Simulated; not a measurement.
**Transmission past a defect: Al wire along [110], 4 atoms a period, O placed on top of one Al**

Aim: how much does this defect scatter, and at which energies?

Program: an electronic-structure code. Level of theory: DFT PBE, plane waves, PAW; relaxation of a wire's period, in the first sound run; inputs show where later runs differ. Results are calculated unless marked as measured.

**1. The structure**

The cell holds 4 atoms: 4 Al. Cell: a = 10.840 Å, b = 9.657 Å, c = 2.857 Å, α = 90.0°, β = 90.0°, γ = 90.0°. Vacuum lies along a and b. The structure's axis is c.

**2. Relaxing the period**

Band widths follow the bond lengths, so the wire is relaxed first. The atoms and the third cell vector are free; the box across stays fixed as vacuum. A Fermi-Dirac smearing is set since the result may be a metal. The pressure printed is a third of the stress's trace over the whole box, vacuum included; only the stress along the axis is relaxed.

input.yaml reads:

```yaml
crystal:
  lattice:
    - [10.84, 0.0, 0.0]
    - [0.0, 9.657, 0.0]
    - [0.0, 0.0, 2.856711396]
  atoms:
    - { symbol: Al, position: [0.313653137, 0.499985057, 0.0] }
    - { symbol: Al, position: [0.686346863, 0.499985057, 0.0] }
    - { symbol: Al, position: [0.5, 0.352076214, 0.5] }
    - { symbol: Al, position: [0.5, 0.6478939, 0.5] }
kpoints:
  mp_grid: { grid: [1, 1, 29] }
scf:
  occupations: { method: fermi_dirac, width: 0.05 }
hamiltonian:
  xc: pbe
relax:
  cell: { fix: [a, b, alpha, beta, gamma] }
  max_steps: 60
```

On the command line:

```
dft run input.yaml --threads 4 --pin off --max-ram 16384MiB --backend cpu --events-out ev --progress --plain --runs-dir out
```

Numbers of over 12 decimals in the logs are rounded to 6 here.

The program printed:

```text
Engine: dft, aarch64-unknown-linux-gnu
Pseudopotentials: kind: paw
Pseudopotential: Al, paw, valence charge 3, recommended cutoff 420 eV (normal), Al.paw
Functional definition: PBE
  parameter kappa = 0.804
  parameter beta = 0.066725
  exchange = pbe_x(kappa = kappa, mu = beta*pi^2/3)
  correlation = pbe_c(beta = beta)
Crystal: 4 atoms, lattice volume = 299.046 Å³
Basis set: ecut = 420 eV, 5841 PW (Γ), exchange–correlation on 150×144×40 points (8 copies of the dense FFT grid, shifted against one another)
Bands: 10, of which v1, the nominal top of the filled ones, is band 6 counted from 1 (5 counted from 0)
Symmetry: 8 space group operations
Space group: Pmmm (ITA 47), of the structure as read, at distance tolerance 6.7e-5 Å
k-points: 15 of 29
Non-local potential: Al, projectors of the file, l = 0: 2, l = 1: 2, l = 2: 1
PAW form: soft (Blöchl's): semilocal exchange-correlation on the pseudo side does not see the compensation charge
PAW one-centre angular grid: Al, 110 points (default); XC on 64 Gauss nodes
Initial density: superposition of atomic densities (neutral atoms: chi_scale 0, normalization atom), corrected by the library's trained network
Initial wavefunctions: pseudopotential atomic-orbital guess
Functional: x = pbe(κ = 0.804, μ = 0.219515), c = pbe(β = 0.066725)
SCF iter   1: F=—  HF=-2146.859476 eV  |F-HF|=—  |Δ(HF+E_count)|=         —  Δρ=1.30e-3  dr2=1.28e-2  ethr=1.77e-3  ⟨swp⟩=8.1  Hψ=1327  notcnv=0
preconditioner: auto → LDOS  [metal: Δε(μ)=0.103 eV  Ē_g=5.102 eV  σ=0.050 eV  W_gap=0.46  n_scr=20 (ndim 8)  ℏωp=7.4 eV  f_vac=0.435  D(μ)=2.29/eV (n_scr^D=10)  β→1.0]
SCF iter   2: F=—  HF=-2146.861954 eV  |F-HF|=—  |Δ(HF+E_count)|=   2.48e-3  Δρ=4.58e-4  dr2=2.00e-3  ethr=1.07e-4  ⟨swp⟩=3.2  Hψ=401  notcnv=0
SCF iter   3: F=—  HF=-2146.861908 eV  |F-HF|=—  |Δ(HF+E_count)|=   4.52e-5  Δρ=1.94e-4  dr2=4.47e-4  ethr=1.67e-5  ⟨swp⟩=2.2  Hψ=239  notcnv=0
SCF iter   4: F=—  HF=-2146.861841 eV  |F-HF|=—  |Δ(HF+E_count)|=   6.77e-5  Δρ=5.17e-5  dr2=2.58e-5  ethr=3.73e-6  ⟨swp⟩=2.6  Hψ=227  notcnv=0
SCF iter   5: F=—  HF=-2146.861822 eV  |F-HF|=—  |Δ(HF+E_count)|=   1.91e-5  Δρ=1.42e-5  dr2=1.49e-6  ethr=2.15e-7  ⟨swp⟩=2.7  Hψ=238  notcnv=0
SCF iter   6: F=-2146.861822 eV  HF=-2146.861822 eV  |F-HF|=2.99e-9  |Δ(HF+E_count)|=   3.26e-7  Δρ=1.99e-6  dr2=2.87e-8  ethr=8.33e-10  ⟨swp⟩=4.2  Hψ=711  notcnv=0
SCF 1 converged in 6 iterations: F = -2146.861822 eV  dr2 = 2.87e-8
  greatest PAW one-centre occupation: 0.499 electrons in one spin orbital (limit 2), on the Al atom at site 1 (counted from 0), in its partial waves of l = 0
relax step   1: F+E_penalty+E_count = -2146.86182184 eV  Δ(F+E_penalty+E_count) = +0.000e0 eV  max|allowed force component| = 2.504e-1 eV/Å  Δτ_max = 0.0000 Å  P = -1.414 GPa  Ω = 299.046 Å³  fix = [a, b, alpha, beta, gamma]  reactions: a -0.513, b -0.274 GPa  (6 SCF iters, dr2 threshold 1.00e-7 eV, accepted)
Crystal: 4 atoms, lattice volume = 284.454 Å³
Basis set: ecut = 420 eV, 5613 PW (Γ), exchange–correlation on 150×144×40 points (8 copies of the dense FFT grid, shifted against one another)
Initial density: handed on by an earlier stage of this run
Initial wavefunctions: those handed on with the density
iter 1 solved again at ethr=4.21e-4 eV; its pass at ethr=3.10e-3 eV (dr2=5.05e-2 eV) is discarded
SCF iter   1: F=—  HF=-2147.145600 eV  |F-HF|=—  |Δ(HF+E_count)|=         —  Δρ=2.30e-3  dr2=5.42e-2  ethr=4.21e-4  ⟨swp⟩=1.7  Hψ=1574  notcnv=0
preconditioner: auto → LDOS  [insulator: Δε(μ)=0.158 eV  Ē_g=5.349 eV  σ=0.050 eV  W_gap=0.59  n_scr=20 (ndim 8)  ℏωp=7.6 eV  f_vac=0.449  D(μ)=1.75/eV (n_scr^D=8)  ε∞_Penn≈3.0  β→1.0]
SCF iter   2: F=—  HF=-2147.138676 eV  |F-HF|=—  |Δ(HF+E_count)|=   6.92e-3  Δρ=1.62e-3  dr2=3.99e-2  ethr=4.21e-4  ⟨swp⟩=3.0  Hψ=304  notcnv=0
SCF iter   3: F=—  HF=-2147.130289 eV  |F-HF|=—  |Δ(HF+E_count)|=   8.39e-3  Δρ=3.52e-4  dr2=1.53e-3  ethr=3.33e-4  ⟨swp⟩=2.2  Hψ=270  notcnv=0
SCF iter   4: F=—  HF=-2147.129876 eV  |F-HF|=—  |Δ(HF+E_count)|=   4.13e-4  Δρ=8.10e-5  dr2=2.74e-5  ethr=1.27e-5  ⟨swp⟩=2.1  Hψ=273  notcnv=0
SCF iter   5: F=—  HF=-2147.129882 eV  |F-HF|=—  |Δ(HF+E_count)|=   5.49e-6  Δρ=1.32e-5  dr2=4.69e-7  ethr=2.28e-7  ⟨swp⟩=2.3  Hψ=227  notcnv=0
SCF iter   6: F=-2147.129883 eV  HF=-2147.129883 eV  |F-HF|=2.77e-8  |Δ(HF+E_count)|=   8.58e-7  Δρ=2.56e-6  dr2=2.49e-8  ethr=3.33e-9  ⟨swp⟩=5.1  Hψ=575  notcnv=0
SCF 2 converged in 6 iterations: F = -2147.129883 eV  dr2 = 2.49e-8
  greatest PAW one-centre occupation: 0.487 electrons in one spin orbital (limit 2), on the Al atom at site 1 (counted from 0), in its partial waves of l = 0
relax step   2: F+E_penalty+E_count = -2147.12988255 eV  Δ(F+E_penalty+E_count) = -2.681e-1 eV  max|allowed force component| = 7.413e-2 eV/Å  Δτ_max = 0.0472 Å  P = -0.736 GPa  Ω = 284.454 Å³  energy of the carried Pulay correction = +1.127e-3 eV  fix = [a, b, alpha, beta, gamma]  reactions: a +0.231, b -0.230 GPa  (6 SCF iters, dr2 threshold 4.00e-7 eV, accepted)
Crystal: 4 atoms, lattice volume = 269.865 Å³
Basis set: ecut = 420 eV, 5309 PW (Γ), exchange–correlation on 150×144×40 points (8 copies of the dense FFT grid, shifted against one another)
iter 1 solved again at ethr=4.66e-4 eV; its pass at ethr=3.10e-3 eV (dr2=5.59e-2 eV) is discarded
SCF iter   1: F=—  HF=-2147.270130 eV  |F-HF|=—  |Δ(HF+E_count)|=         —  Δρ=3.27e-3  dr2=5.73e-2  ethr=4.66e-4  ⟨swp⟩=1.4  Hψ=1593  notcnv=0
preconditioner: auto → LDOS  [insulator: Δε(μ)=0.319 eV  Ē_g=5.484 eV  σ=0.050 eV  W_gap=0.54  n_scr=20 (ndim 8)  ℏωp=7.8 eV  f_vac=0.441  D(μ)=2.71/eV (n_scr^D=16)  ε∞_Penn≈3.0  β→1.0]
SCF iter   2: F=—  HF=-2147.251611 eV  |F-HF|=—  |Δ(HF+E_count)|=   1.85e-2  Δρ=1.07e-3  dr2=6.75e-3  ethr=4.66e-4  ⟨swp⟩=2.2  Hψ=272  notcnv=0
SCF iter   3: F=—  HF=-2147.252771 eV  |F-HF|=—  |Δ(HF+E_count)|=   1.16e-3  Δρ=4.31e-4  dr2=1.37e-3  ethr=5.62e-5  ⟨swp⟩=2.1  Hψ=275  notcnv=0
SCF iter   4: F=—  HF=-2147.252858 eV  |F-HF|=—  |Δ(HF+E_count)|=   8.69e-5  Δρ=1.46e-4  dr2=1.82e-4  ethr=1.14e-5  ⟨swp⟩=2.5  Hψ=255  notcnv=0
SCF iter   5: F=—  HF=-2147.252712 eV  |F-HF|=—  |Δ(HF+E_count)|=   1.47e-4  Δρ=3.47e-5  dr2=6.92e-6  ethr=1.52e-6  ⟨swp⟩=2.5  Hψ=228  notcnv=0
SCF iter   6: F=-2147.252713 eV  HF=-2147.252713 eV  |F-HF|=6.04e-8  |Δ(HF+E_count)|=   1.44e-6  Δρ=6.12e-6  dr2=1.61e-7  ethr=3.33e-9  ⟨swp⟩=4.0  Hψ=708  notcnv=0
SCF 3 converged in 6 iterations: F = -2147.252713 eV  dr2 = 1.61e-7
  greatest PAW one-centre occupation: 0.486 electrons in one spin orbital (limit 2), on the Al atom at site 1 (counted from 0), in its partial waves of l = 0
relax step   3: F+E_penalty+E_count = -2147.25271321 eV  Δ(F+E_penalty+E_count) = -1.228e-1 eV  max|allowed force component| = 2.460e-1 eV/Å  Δτ_max = 0.0862 Å  P = -0.251 GPa  Ω = 269.865 Å³  energy of the carried Pulay correction = +2.313e-3 eV  fix = [a, b, alpha, beta, gamma]  reactions: a +0.042, b -0.655 GPa  (6 SCF iters, dr2 threshold 4.00e-7 eV, accepted)
[...]
relax step   4: F+E_penalty+E_count = -2147.05732357 eV  Δ(F+E_penalty+E_count) = +1.954e-1 eV  max|allowed force component| = 1.403e0 eV/Å  Δτ_max = 0.1948 Å  P = +1.561 GPa  Ω = 264.154 Å³  energy of the carried Pulay correction = +2.793e-3 eV  fix = [a, b, alpha, beta, gamma]  (6 SCF iters, dr2 threshold 4.00e-7 eV, rejected (line search))
[...]
relax step   5: F+E_penalty+E_count = -2147.26234602 eV  Δ(F+E_penalty+E_count) = -9.633e-3 eV  max|allowed force component| = 5.574e-2 eV/Å  Δτ_max = 0.0569 Å  P = -0.004 GPa  Ω = 269.097 Å³  energy of the carried Pulay correction = +2.377e-3 eV  fix = [a, b, alpha, beta, gamma]  reactions: a +0.036, b -0.149 GPa  (9 SCF iters, accepted)
[...]
relax step   6: F+E_penalty+E_count = -2147.26425872 eV  Δ(F+E_penalty+E_count) = -1.913e-3 eV  max|allowed force component| = 1.609e-2 eV/Å  Δτ_max = 0.0217 Å  P = -0.035 GPa  Ω = 269.773 Å³  energy of the carried Pulay correction = +2.320e-3 eV  fix = [a, b, alpha, beta, gamma]  reactions: a +0.120, b -0.221 GPa  (5 SCF iters, dr2 threshold 1.94e-7 eV, accepted)
[...]
relax step   7: F+E_penalty+E_count = -2147.26433961 eV  Δ(F+E_penalty+E_count) = -8.089e-5 eV  max|allowed force component| = 1.351e-3 eV/Å  Δτ_max = 0.0057 Å  P = -0.018 GPa  Ω = 269.883 Å³  energy of the carried Pulay correction = +2.311e-3 eV  fix = [a, b, alpha, beta, gamma]  reactions: a +0.157, b -0.205 GPa  (5 SCF iters, dr2 threshold 1.62e-8 eV, accepted)
Basis set: ecut = 420 eV, 5313 PW (Γ), exchange–correlation on 150×144×36 points (8 copies of the dense FFT grid, shifted against one another)
Initial wavefunctions: pseudopotential atomic-orbital guess (no wavefunctions were taken with the density)
iter 1 solved again at ethr=4.60e-7 eV; its pass at ethr=3.10e-3 eV (dr2=5.52e-5 eV) is discarded
SCF iter   1: F=—  HF=-2147.263317 eV  |F-HF|=—  |Δ(HF+E_count)|=         —  Δρ=2.66e-5  dr2=1.78e-7  ethr=4.60e-7  ⟨swp⟩=4.1  Hψ=1849  notcnv=0
preconditioner: auto → LDOS  [insulator: Δε(μ)=0.320 eV  Ē_g=5.510 eV  σ=0.050 eV  W_gap=0.53  n_scr=20 (ndim 8)  ℏωp=7.8 eV  f_vac=0.456  D(μ)=2.69/eV (n_scr^D=16)  ε∞_Penn≈3.0  β→1.0]
SCF iter   2: F=—  HF=-2147.263311 eV  |F-HF|=—  |Δ(HF+E_count)|=   6.03e-6  Δρ=2.10e-6  dr2=1.08e-8  ethr=1.48e-9  ⟨swp⟩=2.9  Hψ=303  notcnv=0
SCF iter   3: F=—  HF=-2147.263311 eV  |F-HF|=—  |Δ(HF+E_count)|=   5.44e-9  Δρ=3.45e-7  dr2=4.54e-10  ethr=8.97e-11  ⟨swp⟩=2.5  Hψ=257  notcnv=0
SCF iter   4: F=—  HF=-2147.263311 eV  |F-HF|=—  |Δ(HF+E_count)|=  4.55e-12  Δρ=8.90e-8  dr2=9.35e-11  ethr=1.00e-12  ⟨swp⟩=6.0  Hψ=622  notcnv=0
SCF iter   5: F=-2147.263311 eV  HF=-2147.263311 eV  |F-HF|=4.55e-12  |Δ(HF+E_count)|=  3.73e-11  Δρ=3.28e-8  dr2=7.23e-12  ethr=1.00e-12  ⟨swp⟩=4.9  Hψ=526  notcnv=0
SCF 8 converged in 5 iterations: F = -2147.263311 eV  dr2 = 7.23e-12
relax step   8: F+E_penalty+E_count = -2147.26331147 eV  Δ(F+E_penalty+E_count) = +1.028e-3 eV  max|allowed force component| = 1.459e-3 eV/Å  Δτ_max = 0.0000 Å  P = -0.025 GPa  Ω = 269.883 Å³  fix = [a, b, alpha, beta, gamma]  reactions: a +0.153, b -0.210 GPa  stress off target by 1.84e-2 GPa on what of the cell is left free  SCF on the basis re-selected at this cell (its energy is not comparable with the rows above)  (5 SCF iters)
basis re-selected at this cell: Δ(F+E_penalty+E_count) = +1.028e-3 eV, ΔP = -0.007 GPa vs the last step (what re-selecting the basis moved, of the pressure what is left beyond the Pulay correction that the steps carried, after the strain that the cell walked since its last selection, with what the two solves' SCF thresholds leave and, on support functions, any second-order correction that the steps lacked; it is no measure of the basis error at this ecutwfc). The dense FFT grid was sized anew with the basis: this SCF ran on 75×72×18 points, the steps before it on 75×72×20, so part of this shift can come from that change (see relax.cell in the input reference). [rest of the remark cut]
SCF converged after 5 iterations
Free energy (F): -2147.263311 eV
Harris-Foulkes:  -2147.263311 eV  (|F-HF|=4.55e-12)
Internal energy: -2147.242745 eV  (E = F + TS)
E sigma→0 (E₀):  -2147.253028 eV
Entropy (-TS):   -0.020566 eV (-5.142 meV/atom)
Fermi energy:    -1.178794 eV
--- Per-component energies (eV) ---
  E_band       = -57.891032
  E_kinetic    = 83.152699
  E_local      = -568.101379  (includes V_loc(G=0)·N_el)
  E_nonlocal   = 43.341987
  E_hartree    = 253.333318
  E_xc         = -153.215267
  E_vxc        = -107.998143  (∫ρ·V_xc dr)
  E_paw        = -1869.649712  (= ΣΔE_a)
  E_vpaw       = -14.952765  (= ΣTr[D̂ρ^β])
  E_aug_tail   = -0.000008  (compensation charges beyond the density's cutoff)
  E_ewald      = 63.895617
  E_smearing   = -0.020566  (= −TS)
  E_closure    = -0.000000  (closes the sum)
  Σ components = -2147.263311   (vs F -2147.263311, Δ=0.00e0)
--- Forces (eV/Å), atoms counted from 1 ---
  atom   1  Al    -0.00028619     0.00000000     0.00000000
  atom   2  Al     0.00028619     0.00000000     0.00000000
  atom   3  Al     0.00000000    -0.00145928     0.00000000
  atom   4  Al     0.00000000     0.00145928     0.00000000
  max |Σ_I F_I| component: 2.17e-19 eV/Å
--- Stress (GPa, compression-positive) ---
        0.152655       0.000000       0.000000
        0.000000      -0.210318       0.000000
        0.000000       0.000000      -0.018442
  P = ⅓ Tr σ = -0.0254 GPa (-0.254 kbar)
--- Relaxed structure (7 steps of the walk, 6 accepted, 1 SCFs on fresh bases) ---
  F+E_penalty+E_count = -2147.26331147 eV   max|allowed force component| = 1.459e-3 eV/Å   (the final SCF, on the basis selected at the relaxed cell)
  cell:  # Å, volume = 269.8832 Å³
    - [10.84, 0.0, 0.0]
    - [0.0, 9.657, 0.0]
    - [0.0, 0.0, 2.578127]
  atoms:
    - { symbol: Al, position: [0.309574, 0.499985, 0.0] }
    - { symbol: Al, position: [0.690426, 0.499985, 0.0] }
    - { symbol: Al, position: [0.5, 0.354681, 0.500000] }
    - { symbol: Al, position: [0.5, 0.645289, 0.500000] }
```

Wall time 8.3 s (4 threads of Arm Neoverse V1, shared host); peak memory 0.51 GiB.

Step by step:

```csv
step,energy less that of the first step (eV),largest force component (eV/Å),pressure (GPa),volume (Å³)
1,0.0000,0.2504,-1.41,299.05
2,-0.2681,0.0741,-0.74,284.45
3,-0.3909,0.2460,-0.25,269.86
4,-0.1955,1.4033,1.56,264.15
5,-0.4005,0.0557,0.00,269.10
6,-0.4024,0.0161,-0.03,269.77
7,-0.4025,0.0014,-0.02,269.88
8*,-0.4015,0.0015,-0.03,269.88
```

Relaxation steps marked * repeat the geometry before them on a plane-wave basis chosen anew for their cell, so energy and pressure can jump there. Relaxation step 4 was tried and not accepted.

The run keeps the 8 symmetry operations that it works with, so distortions that break them were not tested.

```csv
cell as run,before,after,change
c (Å),2.857,2.578,-9.8 %
```

The atoms that moved most (Å, along periodic axes as changes of fractional coordinates times the final cell, across vacuum about the mean position):

```csv
atom,dx,dy,dz,length
Al2,0.044,0.000,0.000,0.044
Al1,-0.044,0.000,0.000,0.044
Al3,0.000,0.025,0.000,0.025
Al4,0.000,-0.025,0.000,0.025
```

This step gave:

| Property | Result |
| --- | --- |
| energy at zero smearing | -2147.2530 eV |
| cell length along the wire | 2.578 Å |

The cell's length comes to 2.578 Å with spin left out.

**3. The wire at its relaxed period**

This step: DFT PBE, plane waves, PAW; channels and complex bands of a perfect wire.

At the relaxed period the Bloch states of the perfect wire are found at each energy: those that move forward count the open channels, and those that decay describe how a disturbance dies away inside the wire itself. An energy step of 0.035 eV is under the 0.039 eV that the program asks for its thermal average at 300 K.

input.yaml reads:

```yaml
crystal:
  lattice:
    - [10.84, 0.0, 0.0]
    - [0.0, 9.657, 0.0]
    - [0.0, 0.0, 2.5781267298]
  atoms:
    - { symbol: Al, position: [0.309573755, 0.499985057, 0.0] }
    - { symbol: Al, position: [0.690426245, 0.499985057, 0.0] }
    - { symbol: Al, position: [0.5, 0.354680823, 0.5] }
    - { symbol: Al, position: [0.5, 0.645289291, 0.5] }
kpoints:
  mp_grid: { grid: [1, 1, 32] }
scf:
  occupations: { method: fermi_dirac, width: 0.05 }
hamiltonian:
  xc: pbe
output:
  transmission:
    e_range: [-1.26, 1.26]
    de: 0.035
    kmesh: [1, 1]
    reduced_basis: true
    leads: [[0, 0]]
basis:
  ecutwfc: "350 eV"
```

The program printed:

```text
Warning: basis.ecutwfc = 350 eV is below the records' recommended 420 eV, and the density's cutoff is lower with it unless basis.ecutrho_ratio is high enough to keep the records' density cutoff: compare with a run at a higher cutoff
[...]
Crystal: 4 atoms, lattice volume = 269.883 Å³
Basis set: ecut = 350 eV, 3979 PW (Γ)
Bands: 10, of which v1, the nominal top of the filled ones, is band 6 counted from 1 (5 counted from 0)
Symmetry: 8 space group operations
[...]
k-points: 17 of 32
[...]
SCF iter   1: F=—  HF=-2147.235522 eV  |F-HF|=—  |Δ(HF+E_count)|=         —  Δρ=1.82e-3  dr2=1.46e-2  ethr=1.77e-3  ⟨swp⟩=8.2  Hψ=1516  notcnv=0
[...]
SCF iter   6: F=-2147.237990 eV  HF=-2147.237990 eV  |F-HF|=3.79e-10  |Δ(HF+E_count)|=   2.58e-7  Δρ=1.32e-6  dr2=5.64e-9  ethr=8.33e-10  ⟨swp⟩=5.2  Hψ=711  notcnv=0
SCF 1 converged in 6 iterations: F = -2147.237990 eV  dr2 = 5.64e-9
[...]
transmission: 3 of 18 steps passed
transmission: 6 of 18 steps passed
[...]
transmission: 18 of 18 steps passed
SCF converged after 6 iterations
Free energy (F): -2147.237990 eV
[...]
Internal energy: -2147.220745 eV  (E = F + TS)
E sigma→0 (E₀):  -2147.229368 eV
Entropy (-TS):   -0.017245 eV (-4.311 meV/atom)
Fermi energy:    -1.153289 eV
[...]
--- Band table (eV; the first three rows and the last of 17) ---
[...]
--- Transmission ---
  basis      : 765 plane waves across, 3 finite elements along
  points     : 1, standing for a mesh of 1 x 1
  filling    : by the input's occupations and mesh, since the crystals that have channels conduct as metals do. If one of these is a semiconductor, that mesh has misplaced its level
  energies   : 73 from -1.260000 to 1.260000 eV about the Fermi level, 0.035000 eV apart; the leads are filled to 0.000000 eV, and channels, transmission and decay are at 0.000000 eV
  crystal 0  : Al4, at the sites [0, 0], period 2.5781 Å: whole cells are its period
    offset         : up to 0.0000 Å between an atom of the period and one for which it stands
    filled         : 0.4 meV under the level at which it is neutral
    channels       : 6.000000e0 a spin
    conductance    : 3.9452e14 S/m² at 300 K; may be off by some 0.0 % by where its bands' edges are placed, 0.1 % from the distance to neutral
```

Run time: 33 s. Hardware: 4 threads; peak memory 0.79 GiB.

This step gave:

* energy at zero smearing: -2147.2294 eV
* channels at the energy nearest the Fermi level, one spin: 6
* conductance of the lead as this run defines it: 5.330 G₀
* band gap: 0 eV

The open channels of the lead, one spin by energy, zero at the Fermi level:

```csv
energy (eV),"open channels of the lead, one spin"
-1.190,2
-1.085,2
-1.015,2
-0.910,3
-0.805,3
-0.700,4
-0.595,4
-0.490,4
-0.385,4
-0.315,6
-0.210,6
-0.105,6
0.000,6
0.105,4
0.210,4
0.315,5
0.385,5
0.490,5
0.595,5
0.700,7
0.805,8
0.910,8
1.015,8
1.085,8
1.190,8
```

The slowest values at each energy, most degenerate partners merged, listed up to 1.5 1/Å. Table of Im kz of the slowest decaying states by energy, zero at the Fermi level:

```csv
energy (eV),decay 1 (Å⁻¹),decay 2 (Å⁻¹),decay 3 (Å⁻¹),decay 4 (Å⁻¹)
-1.26,0.0356,0.0748,0.0789,0.309
-1.16,0.0583,0.0725,0.0792,0.256
-1.05,0.0633,0.0718,0.0811,0.188
-0.94,0.0500,0.0720,0.0807,0.0811
-0.84,0.0268,0.0781,0.0874,0.673
-0.77,0.0750,0.0904,0.659,0.933
-0.67,0.0682,0.0933,0.636,0.917
-0.56,0.0577,0.0944,0.612,0.902
-0.46,0.0408,0.0939,0.587,0.885
-0.35,0.0917,0.561,0.869,0.875
-0.24,0.0878,0.534,0.852,0.859
-0.14,0.0819,0.505,0.835,0.842
-0.04,0.0738,0.475,0.818,0.826
0.00,0.0704,0.464,0.812,0.820
0.04,0.0157,0.0667,0.453,0.806
0.14,0.0374,0.0521,0.419,0.788
0.24,0.0267,0.0450,0.382,0.769
0.35,0.0466,0.341,0.750,0.760
0.46,0.0434,0.294,0.731,0.742
0.56,0.0345,0.238,0.711,0.722
0.67,0.0104,0.163,0.690,0.702
0.77,0.669,0.682,0.700,0.878
0.84,0.654,0.668,0.686,0.867
0.94,0.631,0.646,0.665,0.851
1.05,0.608,0.624,0.644,0.834
1.16,0.583,0.601,0.621,0.817
1.26,0.0212,0.558,0.577,0.598
```

By hand: the program gives 3.9452 × 10^14 S/m² over the cell's cross-section of 104.68 Å² = 1.047 × 10^-18 m², so one cell conducts 4.130 × 10^-4 S. Divided by G0 = 2e²/h = 7.748 × 10^-5 S this is 5.33 G0, a resistance of 2.42 kΩ.

At the computed energy nearest the Fermi level there are 6 channels a spin, and the thermal average gives 5.33 G₀.

[end of part 1 of 4]

[Logs are printed without paths, hosts, clocks, repeated set-up lines and the standing remarks that a program may print on its own settings, such as how far it seeks lower states.]

[Hosts, paths, dates, database ids (printed as entryN), source tags and the programs' standing remarks are cut or masked in the printed files.]
